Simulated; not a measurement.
# Tm chain started as a zigzag, moments started antiparallel: one chain at several levels of theory

Wanted: the relaxed geometry and the open channels of the Tm chain started as a zigzag, moments started antiparallel, by several methods.

Program: an electronic-structure code. Level of theory: DFT PBE, plane waves, PAW; relaxation of a chain's period, in the first sound run; inputs show where later runs differ. Results are calculated unless marked as measured.

In doubt: a part-filled 4f shell, where there is one, can sit in one of many states, so energies may not be the lowest and differences between runs may mislead; derivatives with an open 4f shell can jump between states, which bears on forces and vibrations.

**1. The structure**

The cell holds 2 atoms: 2 Tm. Its edges and angles: a = 9.000 Å, b = 7.500 Å, c = 6.375 Å, α = 90.0°, β = 90.0°, γ = 90.0°. Vacuum lies along a and b. The structure's axis is c.

Structure file:

```cif
data_structure
_symmetry_space_group_name_H-M 'P 1'
_symmetry_Int_Tables_number 1
_cell_length_a 9.0000
_cell_length_b 7.5000
_cell_length_c 6.3749
_cell_angle_alpha 90.000
_cell_angle_beta 90.000
_cell_angle_gamma 90.000
_cell_volume 430.30
loop_
_atom_site_label
_atom_site_type_symbol
_atom_site_fract_x
_atom_site_fract_y
_atom_site_fract_z
_atom_site_occupancy
Tm1 Tm 0.40584 0.50000 0.00000 1
Tm2 Tm 0.59416 0.50000 0.50000 1
```

**2. Relaxing the period, level PBE, functional PBE**

Band widths follow the bond lengths, so the chain is relaxed first. The atoms and the third cell vector are free; the box across stays fixed as vacuum. Moments are seeded so that a magnetic state can form if it lies lower. A Fermi-Dirac smearing is set since the result may be a metal. The pressure printed is a third of the stress's trace over the whole box, vacuum included; only the stress along the axis is relaxed.

The input, input.yaml:

```yaml
crystal:
  lattice:
    - [9.0, 0.0, 0.0]
    - [0.0, 7.5, 0.0]
    - [0.0, 0.0, 6.3748816204]
  atoms:
    - { symbol: Tm, position: [0.40584487, 0.5, 0.0], spin: 2.0 }
    - { symbol: Tm, position: [0.59415513, 0.5, 0.5], spin: -2.0 }
magnetization:
  spin_polarized: true
kpoints:
  mp_grid: { grid: [1, 1, 13] }
scf:
  occupations: { method: fermi_dirac, width: 0.05 }
hamiltonian:
  xc: pbe
relax:
  cell: { fix: [a, b, alpha, beta, gamma] }
  max_steps: 60
```

Started as:

```
dft run input.yaml --threads 4 --pin off --max-ram 8192MiB --backend cpu --events-out ev --progress --plain --runs-dir out
```

Numbers of over 12 decimals in the logs are rounded to 6 here.

The program printed:

```text
Engine: dft, aarch64-unknown-linux-gnu
Pseudopotentials: kind: paw
Pseudopotential: Tm, paw, valence charge 23, recommended cutoff 420 eV (normal), Tm.paw
Functional definition: PBE
  parameter kappa = 0.804
  parameter beta = 0.066725
  exchange = pbe_x(kappa = kappa, mu = beta*pi^2/3)
  correlation = pbe_c(beta = beta)
Crystal: 2 atoms, lattice volume = 430.305 Å³
Basis set: ecut = 420 eV, 8439 PW (Γ), exchange–correlation on 128×108×90 points (8 copies of the dense FFT grid, shifted against one another)
Bands: 30, of which v1, the nominal top of the filled ones, is band 23 counted from 1 (22 counted from 0)
Symmetry: 4 space group operations
Space group: Pmm2 (ITA 25), of the structure as read, at distance tolerance 7.5e-5 Å
Magnetic group: BNS 51.293 (UNI 391), of the structure as read, at distance tolerance 7.5e-5 Å
k-points: 7 of 13
Non-local potential: Tm, projectors of the file, l = 0: 3, l = 1: 2, l = 2: 2, l = 3: 3
PAW form: soft (Blöchl's): semilocal exchange-correlation on the pseudo side does not see the compensation charge
PAW one-centre angular grid: Tm, 590 points (default); XC on 64 Gauss nodes
Initial density: superposition of atomic densities (neutral atoms: chi_scale 0, normalization atom)
Starting moments: Σ|m| = 4 μB on 2 of 2 sites
Starting magnetic order: antiferromagnet; an inversion exchanges its spin sublattices: spin-degenerate at every k-point
Initial wavefunctions: pseudopotential atomic-orbital guess
Functional: x = pbe(κ = 0.804, μ = 0.219515), c = pbe(β = 0.066725)
SCF iter   1: F=—  HF=-25818.291383 eV  |F-HF|=—  |Δ(HF+E_count)|=         —  Δρ=1.10e-2 (↑1.10e-2 ↓1.10e-2)  dr2=1.63e0  dr2_m=2.35e-1  M=-0.000 μB ∫|m|=2.844 μB  β_m=0.30  ethr=3.10e-3  ⟨swp⟩=7.0  Hψ=1930  notcnv=0
Mixer restart at iter 1: flushing history
preconditioner: auto → LDOS  [metal: Δε(μ)=0.072 eV  Ē_g=1.339 eV  σ=0.050 eV  W_gap=0.33  n_scr=42 (ndim 8)  ℏωp=9.8 eV  f_vac=0.609  D(μ)=41.87/eV (n_scr^D=538)]
spin=Collinear: LDOS preconditioning applied to the charge; magnetization (m = ρ↑ − ρ↓) channel mixes plain (no charge-response kernel on spin).
SCF iter   2: F=—  HF=-25818.523732 eV  |F-HF|=—  |Δ(HF+E_count)|=   2.32e-1  Δρ=6.53e-3 (↑6.53e-3 ↓6.52e-3)  dr2=3.26e-1  dr2_m=1.18e-1  M=0.000 μB ∫|m|=2.817 μB  β_m=0.40  ethr=3.10e-3  ⟨swp⟩=4.2  Hψ=954  notcnv=0
SCF iter   3: F=—  HF=-25818.986981 eV  |F-HF|=—  |Δ(HF+E_count)|=         —  Δρ=5.88e-3 (↑5.86e-3 ↓5.88e-3)  dr2=6.83e-2  dr2_m=1.19e-1  M=0.000 μB ∫|m|=2.637 μB  β_m=0.40  ethr=7.09e-4  ⟨swp⟩=4.3  Hψ=969  notcnv=0
Mixer restart at iter 3: flushing history
SCF iter   4: F=—  HF=-25819.614596 eV  |F-HF|=—  |Δ(HF+E_count)|=         —  Δρ=4.98e-3 (↑4.98e-3 ↓4.96e-3)  dr2=2.70e-2  dr2_m=8.45e-2  M=0.000 μB ∫|m|=2.545 μB  β_m=1.00  ethr=1.48e-4  ⟨swp⟩=4.1  Hψ=939  notcnv=0
Mixer restart at iter 4: flushing history
SCF iter   5: F=—  HF=-25819.626800 eV  |F-HF|=—  |Δ(HF+E_count)|=   1.22e-2  Δρ=4.75e-3 (↑4.73e-3 ↓4.75e-3)  dr2=5.03e-2  dr2_m=7.24e-2  M=-0.000 μB ∫|m|=2.299 μB  β_m=0.40  ethr=1.09e-4  ⟨swp⟩=4.5  Hψ=1077  notcnv=0
SCF iter   6: F=—  HF=-25819.674107 eV  |F-HF|=—  |Δ(HF+E_count)|=   4.73e-2  Δρ=3.28e-3 (↑3.28e-3 ↓3.28e-3)  dr2=1.13e-2  dr2_m=4.00e-2  M=-0.000 μB ∫|m|=2.266 μB  β_m=0.57  ethr=1.09e-4  ⟨swp⟩=3.9  Hψ=906  notcnv=0
SCF iter   7: F=—  HF=-25819.710117 eV  |F-HF|=—  |Δ(HF+E_count)|=   3.60e-2  Δρ=2.61e-3 (↑2.60e-3 ↓2.61e-3)  dr2=5.25e-3  dr2_m=2.50e-2  M=-0.000 μB ∫|m|=2.202 μB  β_m=0.42  ethr=2.46e-5  ⟨swp⟩=3.6  Hψ=1026  notcnv=0
SCF iter   8: F=—  HF=-25819.746527 eV  |F-HF|=—  |Δ(HF+E_count)|=   3.64e-2  Δρ=1.23e-3 (↑1.23e-3 ↓1.23e-3)  dr2=1.24e-3  dr2_m=5.51e-3  M=-0.000 μB ∫|m|=2.115 μB  β_m=0.62  ethr=1.14e-5  ⟨swp⟩=3.1  Hψ=909  notcnv=0
SCF iter   9: F=—  HF=-25819.755445 eV  |F-HF|=—  |Δ(HF+E_count)|=   8.92e-3  Δρ=2.16e-4 (↑2.16e-4 ↓2.15e-4)  dr2=6.91e-4  dr2_m=4.79e-5  M=-0.000 μB ∫|m|=2.044 μB  β_m=0.81  ethr=2.70e-6  ⟨swp⟩=3.5  Hψ=1317  notcnv=0
SCF iter  10: F=—  HF=-25819.756076 eV  |F-HF|=—  |Δ(HF+E_count)|=   6.32e-4  Δρ=5.70e-5 (↑5.70e-5 ↓5.34e-5)  dr2=2.30e-5  dr2_m=7.36e-6  M=-0.000 μB ∫|m|=2.053 μB  β_m=0.86  ethr=1.50e-6  ⟨swp⟩=2.0  Hψ=756  notcnv=0
SCF iter  11: F=—  HF=-25819.756145 eV  |F-HF|=—  |Δ(HF+E_count)|=   6.85e-5  Δρ=3.19e-5 (↑3.19e-5 ↓2.54e-5)  dr2=3.37e-6  dr2_m=1.84e-6  M=-0.000 μB ∫|m|=2.054 μB  β_m=0.93  ethr=4.99e-8  ⟨swp⟩=2.6  Hψ=790  notcnv=0
SCF iter  12: F=—  HF=-25820.235136 eV  |F-HF|=—  |Δ(HF+E_count)|=         —  Δρ=2.65e-3 (↑2.65e-3 ↓2.65e-3)  dr2=7.19e-3  dr2_m=1.39e-2  M=-0.000 μB ∫|m|=2.057 μB  β_m=1.00  ethr=7.33e-9  ⟨swp⟩=3.0  Hψ=1051  notcnv=0
Mixer restart at iter 12: flushing history
SCF iter  13: F=—  HF=-25819.752935 eV  |F-HF|=—  |Δ(HF+E_count)|=   4.82e-1  Δρ=2.10e-4 (↑2.04e-4 ↓2.10e-4)  dr2=5.07e-4  dr2_m=3.02e-5  M=-0.000 μB ∫|m|=2.059 μB  β_m=0.93  ethr=1.09e-4  ⟨swp⟩=2.1  Hψ=712  notcnv=0
SCF iter  14: F=—  HF=-25819.753425 eV  |F-HF|=—  |Δ(HF+E_count)|=   4.90e-4  Δρ=3.76e-4 (↑3.76e-4 ↓3.62e-4)  dr2=2.16e-3  dr2_m=1.39e-5  M=0.000 μB ∫|m|=2.062 μB  β_m=0.93  ethr=1.10e-6  ⟨swp⟩=3.8  Hψ=1109  notcnv=0
SCF iter  15: F=—  HF=-25819.753119 eV  |F-HF|=—  |Δ(HF+E_count)|=   3.06e-4  Δρ=1.32e-4 (↑1.31e-4 ↓1.32e-4)  dr2=2.59e-4  dr2_m=6.97e-6  M=-0.000 μB ∫|m|=2.063 μB  β_m=0.85  ethr=1.10e-6  ⟨swp⟩=3.3  Hψ=1132  notcnv=0
SCF iter  16: F=—  HF=-25819.753098 eV  |F-HF|=—  |Δ(HF+E_count)|=   2.09e-5  Δρ=4.74e-5 (↑4.20e-5 ↓4.74e-5)  dr2=1.00e-5  dr2_m=4.12e-6  M=0.000 μB ∫|m|=2.064 μB  β_m=0.92  ethr=5.63e-7  ⟨swp⟩=2.3  Hψ=688  notcnv=0
SCF iter  17: F=—  HF=-25819.753125 eV  |F-HF|=—  |Δ(HF+E_count)|=         —  Δρ=5.23e-5 (↑5.23e-5 ↓3.82e-5)  dr2=2.45e-5  dr2_m=5.76e-7  M=-0.000 μB ∫|m|=2.067 μB  ethr=2.18e-8  ⟨swp⟩=3.0  Hψ=972  notcnv=0
Mixer restart at iter 17: flushing history
SCF iter  18: F=—  HF=-25819.756164 eV  |F-HF|=—  |Δ(HF+E_count)|=         —  Δρ=2.11e-5 (↑2.11e-5 ↓2.10e-5)  dr2=4.97e-6  dr2_m=2.70e-7  M=-0.000 μB ∫|m|=2.054 μB  β_m=0.92  ethr=7.33e-9  ⟨swp⟩=7.6  Hψ=1282  notcnv=0
SCF iter  19: F=—  HF=-25819.756175 eV  |F-HF|=—  |Δ(HF+E_count)|=   1.04e-5  Δρ=3.69e-5 (↑3.61e-5 ↓3.69e-5)  dr2=1.56e-5  dr2_m=1.88e-7  M=-0.000 μB ∫|m|=2.054 μB  β_m=0.92  ethr=7.33e-9  ⟨swp⟩=3.0  Hψ=1074  notcnv=0
SCF iter  20: F=—  HF=-25819.756169 eV  |F-HF|=—  |Δ(HF+E_count)|=   6.07e-6  Δρ=1.36e-5 (↑1.36e-5 ↓1.07e-5)  dr2=5.59e-7  dr2_m=3.75e-7  M=0.000 μB ∫|m|=2.054 μB  β_m=0.76  ethr=7.33e-9  ⟨swp⟩=3.1  Hψ=954  notcnv=0
[...]
Basis set: ecut = 420 eV, 11343 PW (Γ), exchange–correlation on 128×108×120 points (8 copies of the dense FFT grid, shifted against one another)
iter 1 solved again at ethr=4.16e-6 eV; its pass at ethr=3.10e-3 eV (dr2=1.91e-3 eV) is discarded
SCF iter   1: F=—  HF=-25820.029417 eV  |F-HF|=—  |Δ(HF+E_count)|=         —  Δρ=2.08e-4 (↑2.08e-4 ↓2.08e-4)  dr2=6.74e-4  dr2_m=1.61e-6  M=-0.000 μB ∫|m|=2.045 μB  β_m=0.65  ethr=4.16e-6  ⟨swp⟩=3.1  Hψ=2912  notcnv=0
preconditioner: auto → Resta (q_TF=auto, 1.788 Å⁻¹)  ε∞=22.5  [insulator: Δε(μ)=0.525 eV  Ē_g=1.823 eV  σ=0.050 eV  W_gap=0.66  n_scr=56 (ndim 8)  ℏωp=8.4 eV  f_vac=0.647  D(μ)=26.69/eV (n_scr^D=232)  ε∞_Penn≈22.5  vacuum switching on, ρ_ref=2.4e-4 e/Å³]
spin=Collinear: Resta preconditioning applied to the charge; magnetization (m = ρ↑ − ρ↓) channel mixes plain (no charge-response kernel on spin).
[...]
SCF iter  12: F=—  HF=-25820.067644 eV  |F-HF|=—  |Δ(HF+E_count)|=   4.12e-8  Δρ=1.85e-7 (↑1.70e-7 ↓1.85e-7)  dr2=2.20e-9  dr2_m=4.76e-12  M=0.000 μB ∫|m|=2.045 μB  β_m=0.96  ethr=1.49e-11  ⟨swp⟩=2.4  Hψ=652  notcnv=0
SCF iter  13: F=—  HF=-25820.067644 eV  |F-HF|=—  |Δ(HF+E_count)|=   2.68e-7  Δρ=3.72e-7 (↑3.72e-7 ↓3.25e-7)  dr2=2.66e-9  dr2_m=7.52e-12  M=0.000 μB ∫|m|=2.045 μB  β_m=0.74  ethr=4.79e-12  ⟨swp⟩=2.0  Hψ=756  notcnv=0
SCF iter  14: F=—  HF=-25820.067644 eV  |F-HF|=—  |Δ(HF+E_count)|=   6.74e-8  Δρ=6.47e-8 (↑6.47e-8 ↓6.21e-8)  dr2=3.83e-10  dr2_m=2.56e-12  M=-0.000 μB ∫|m|=2.045 μB  β_m=0.87  ethr=4.79e-12  ⟨swp⟩=2.0  Hψ=709  notcnv=0
SCF iter  15: F=—  HF=-25820.067673 eV  |F-HF|=—  |Δ(HF+E_count)|=   2.90e-5  Δρ=9.57e-8 (↑9.57e-8 ↓9.54e-8)  dr2=5.25e-10  dr2_m=5.09e-12  M=-0.000 μB ∫|m|=2.045 μB  β_m=0.87  ethr=1.00e-12  ⟨swp⟩=4.1  Hψ=1124  notcnv=0
SCF iter  16: F=—  HF=-25820.067673 eV  |F-HF|=—  |Δ(HF+E_count)|=   4.51e-8  Δρ=3.40e-8 (↑3.00e-8 ↓3.40e-8)  dr2=6.51e-11  dr2_m=1.58e-12  M=-0.000 μB ∫|m|=2.045 μB  β_m=0.93  ethr=1.00e-12  ⟨swp⟩=3.0  Hψ=752  notcnv=0
SCF iter  17: F=—  HF=-25820.067673 eV  |F-HF|=—  |Δ(HF+E_count)|=   1.22e-9  Δρ=4.79e-8 (↑4.42e-8 ↓4.79e-8)  dr2=5.80e-11  dr2_m=1.18e-12  M=-0.000 μB ∫|m|=2.045 μB  β_m=0.88  ethr=1.00e-12  ⟨swp⟩=2.0  Hψ=602  notcnv=0
SCF iter  18: F=—  HF=-25820.067673 eV  |F-HF|=—  |Δ(HF+E_count)|=   1.90e-9  Δρ=4.50e-8 (↑4.50e-8 ↓4.25e-8)  dr2=5.14e-11  dr2_m=3.44e-13  M=-0.000 μB ∫|m|=2.045 μB  β_m=0.70  ethr=1.00e-12  ⟨swp⟩=2.0  Hψ=646  notcnv=0
SCF iter  19: F=—  HF=-25820.067673 eV  |F-HF|=—  |Δ(HF+E_count)|=   1.71e-9  Δρ=1.45e-8 (↑1.36e-8 ↓1.45e-8)  dr2=5.51e-12  dr2_m=2.81e-14  M=-0.000 μB ∫|m|=2.045 μB  β_m=0.85  ethr=1.00e-12  ⟨swp⟩=2.0  Hψ=622  notcnv=0
SCF iter  20: F=—  HF=-25820.067673 eV  |F-HF|=—  |Δ(HF+E_count)|=  5.82e-11  Δρ=7.51e-9 (↑7.12e-9 ↓7.51e-9)  dr2=1.66e-12  dr2_m=3.42e-14  M=0.000 μB ∫|m|=2.045 μB  β_m=0.84  ethr=1.00e-12  ⟨swp⟩=2.0  Hψ=526  notcnv=0
SCF iter  21: F=—  HF=-25820.067673 eV  |F-HF|=—  |Δ(HF+E_count)|=  5.46e-11  Δρ=4.84e-9 (↑4.84e-9 ↓4.24e-9)  dr2=6.23e-13  dr2_m=2.22e-14  M=0.000 μB ∫|m|=2.045 μB  β_m=0.92  ethr=1.00e-12  ⟨swp⟩=1.0  Hψ=420  notcnv=0
SCF iter  22: F=—  HF=-25820.067673 eV  |F-HF|=—  |Δ(HF+E_count)|=  6.18e-11  Δρ=2.18e-9 (↑2.03e-9 ↓2.18e-9)  dr2=1.21e-13  dr2_m=6.01e-15  M=0.000 μB ∫|m|=2.045 μB  β_m=0.96  ethr=1.00e-12  ⟨swp⟩=2.0  Hψ=502  notcnv=0
SCF iter  23: F=—  HF=-25820.067673 eV  |F-HF|=—  |Δ(HF+E_count)|=  3.27e-11  Δρ=1.69e-9 (↑1.69e-9 ↓1.05e-9)  dr2=4.06e-14  dr2_m=1.62e-15  M=-0.000 μB ∫|m|=2.045 μB  β_m=0.80  ethr=1.00e-12  ⟨swp⟩=1.0  Hψ=420  notcnv=0
SCF iter  24: F=-25820.067673 eV  HF=-25820.067673 eV  |F-HF|=2.18e-11  |Δ(HF+E_count)|=  1.09e-11  Δρ=2.93e-8 (↑2.86e-8 ↓2.93e-8)  dr2=9.12e-12  dr2_m=2.22e-12  M=-0.000 μB ∫|m|=2.045 μB  ethr=1.00e-12  ⟨swp⟩=4.0  Hψ=1652  notcnv=0
smearing (spin ↑): bands 21 to 23 share 2.001 electrons (they would hold 2.000 with every lower band full and every higher one empty; bands counted from 0; each is filled to between 0.6581 and 0.6744 of a full level; at each k-point the levels lie within 3.4e-3 eV, against a smearing width of 0.0500 eV). The entropy term TS of this state is 0.1919 eV
smearing (spin ↓): bands 21 to 23 share 2.001 electrons (they would hold 2.000 with every lower band full and every higher one empty; bands counted from 0; each is filled to between 0.6581 and 0.6744 of a full level; at each k-point the levels lie within 3.4e-3 eV, against a smearing width of 0.0500 eV). The entropy term TS of this state is 0.1919 eV
SCF 21 converged in 24 iterations: F = -25820.067673 eV  dr2 = 9.12e-12
relax step  21: F+E_penalty+E_count = -25820.06767298 eV  Δ(F+E_penalty+E_count) = -4.728e-3 eV  max|allowed force component| = 1.343e-3 eV/Å  Δτ_max = 0.0000 Å  P = -0.195 GPa  Ω = 580.421 Å³  fix = [a, b, alpha, beta, gamma]  reactions: a -0.123, b -0.457 GPa  stress off target by 4.26e-3 GPa on what of the cell is left free  SCF on the basis re-selected at this cell (its energy is not comparable with the rows above)  (24 SCF iters)
basis re-selected at this cell: Δ(F+E_penalty+E_count) = -4.728e-3 eV, ΔP = +0.002 GPa vs the last step (what re-selecting the basis moved, of the pressure what is left beyond the Pulay correction that the steps carried, after the strain that the cell walked since its last selection, with what the two solves' SCF thresholds leave and, on support functions, any second-order correction that the steps lacked; it is no measure of the basis error at this ecutwfc). The dense FFT grid was sized anew with the basis: this SCF ran on 64×54×60 points, the steps before it on 64×54×54, so part of this shift can come from that change (see relax.cell in the input reference). [rest of the remark cut]
SCF converged after 24 iterations
Magnetization: -0.0000 μB (23.0000 up, 23.0000 down)
Absolute magnetization: 2.0404 μB (∫|ρ↑−ρ↓|, with the PAW one-centre terms)
Spin contamination: 0.3380 ħ² per cell (⟨S²⟩ above its minimum at these occupations)
Per-site moments (μB) at R_I (Å): [(1.014601, 1.774425), (-1.014602, 1.774425)]
Free energy (F): -25820.067673 eV
Harris-Foulkes:  -25820.067673 eV  (|F-HF|=2.18e-11)
Internal energy: -25819.875816 eV  (E = F + TS)
E sigma→0 (E₀):  -25819.971744 eV
Entropy (-TS):   -0.191857 eV (-95.929 meV/atom)
Fermi energy:    -0.738421 eV
--- Per-component energies (eV) ---
  E_band       = -553.713972
  E_kinetic    = 674.430032
  E_local      = -20163.666250  (includes V_loc(G=0)·N_el)
  E_nonlocal   = 3080.977174
  E_hartree    = 8819.988669
  E_xc         = -315.388097
  E_vxc        = -368.579393  (∫ρ·V_xc dr)
  E_paw        = -15193.589815  (= ΣΔE_a)
  E_vpaw       = -1416.852844  (= ΣTr[D̂ρ^β])
  E_aug_tail   = -0.000023  (compensation charges beyond the density's cutoff)
  E_ewald      = -2722.627506
  E_smearing   = -0.191857  (= −TS)
  E_closure    = 0.000000  (closes the sum)
  Σ components = -25820.067673   (vs F -25820.067673, Δ=0.00e0)
--- Forces (eV/Å), atoms counted from 1 ---
  atom   1  Tm     0.00134342     0.00000000     0.00000000
  atom   2  Tm    -0.00134343    -0.00000000    -0.00000000
  max |Σ_I F_I| component: 6.41e-9 eV/Å
--- Stress (GPa, compression-positive) ---
       -0.122605      -0.000000      -0.000000
       -0.000000      -0.456932      -0.000000
       -0.000000      -0.000000      -0.004258
  P = ⅓ Tr σ = -0.1946 GPa (-1.946 kbar)
--- Relaxed structure (19 steps of the walk, 18 accepted, 2 SCFs on fresh bases) ---
  F+E_penalty+E_count = -25820.06767298 eV   max|allowed force component| = 1.343e-3 eV/Å   (the final SCF, on the basis selected at the relaxed cell)
  cell:  # Å, volume = 580.4213 Å³
    - [9.0, 0, 0]
    - [0, 7.5, 0]
    - [0, 0, 8.598834]
  atoms:
    - { symbol: Tm, position: [0.492326, 0.5, 0.0] }
    - { symbol: Tm, position: [0.507674, 0.5, 0.5] }
```

Elapsed: 4 min, on 4 threads of Arm Neoverse V2, shared host; peak memory 0.94 GiB.

Relaxation path:

```
step  energy less that of the first step (eV)  largest force component (eV/Å)  pressure (GPa)  volume (Å³)
   1                                   0.0000                          0.4937            0.27       430.30
   2                                  -0.0994                          0.3549            0.15       433.16
   3                                  -0.1944                          0.0970           -0.04       437.29
   4                                  -0.2043                          0.0181           -0.09       439.72
   5                                  -0.2148                          0.0209           -0.12       457.55
   6                                  -0.2169                          0.0162           -0.12       459.86
   7                                  -0.2190                          0.0155           -0.12       462.44
   8                                  -0.2387                          0.0141           -0.13       483.52
   9                                  -0.2569                          0.0200           -0.16       504.47
  10                                  -0.2649                          0.0221           -0.21       525.91
  11                                  -0.2650                          0.0204           -0.17       523.46
  12                                  -0.2664                          0.0014           -0.19       523.96
  13                                  -0.2663                          0.0001           -0.20       526.93
 14*                                  -0.2859                          0.0000           -0.15       526.93
  15                                  -0.2947                          0.0029           -0.16       541.50
  16                                  -0.3026                          0.0102           -0.19       562.43
  17                                  -0.3045                          0.0016           -0.17       566.16
  18                                  -0.3058                          0.0026           -0.21       585.27
  19                                  -0.3066                          0.0023           -0.20       580.04
  20                                  -0.3068                          0.0014           -0.20       580.42
 21*                                  -0.3115                          0.0013           -0.19       580.42
```

Relaxation steps marked * repeat the geometry before them on a plane-wave basis chosen anew for their cell, so energy and pressure can jump there. Relaxation step 11 was tried and not accepted.

Forces are held to the 4 operations that the run works with; a distortion that breaks them can't arise in this run.

```
cell as run  before  after   change
      c (Å)   6.375  8.599  +34.9 %
```

The atoms that moved most (Å, along periodic axes as changes of fractional coordinates times the final cell, across vacuum about the mean position):

```
atom      dx     dy     dz  length
 Tm1   0.778  0.000  0.000   0.778
 Tm2  -0.778  0.000  0.000   0.778
```

The relaxed structure:

```cif
data_structure
_symmetry_space_group_name_H-M 'P 1'
_symmetry_Int_Tables_number 1
_cell_length_a 9.0000
_cell_length_b 7.5000
_cell_length_c 8.5988
_cell_angle_alpha 90.000
_cell_angle_beta 90.000
_cell_angle_gamma 90.000
_cell_volume 580.42
loop_
_atom_site_label
_atom_site_type_symbol
_atom_site_fract_x
_atom_site_fract_y
_atom_site_fract_z
_atom_site_occupancy
Tm1 Tm 0.49233 0.50000 0.00000 1
Tm2 Tm 0.50767 0.50000 0.50000 1
```

Numbers from this step:

```
energy at zero smearing    : -25819.9717 eV
absolute moment            : 2.040 μB
cell length along the wire : 8.599 Å
```

Site moment by atom:

```
atom  site moment (μB)
 Tm1              1.01
 Tm2             -1.01
```

The cell's length comes to 8.599 Å with an absolute moment of 2.04 μB a cell. That is +35 % against the start, more than a small adjustment.

(Part 1 of 4 ends here.)

[Logs are printed without paths, hosts, clocks, repeated set-up lines and the standing remarks that a program may print on its own settings, such as how far it seeks lower states.]

[Hosts, paths, dates, database ids (printed as entryN), source tags and the programs' standing remarks are cut or masked in the printed files.]
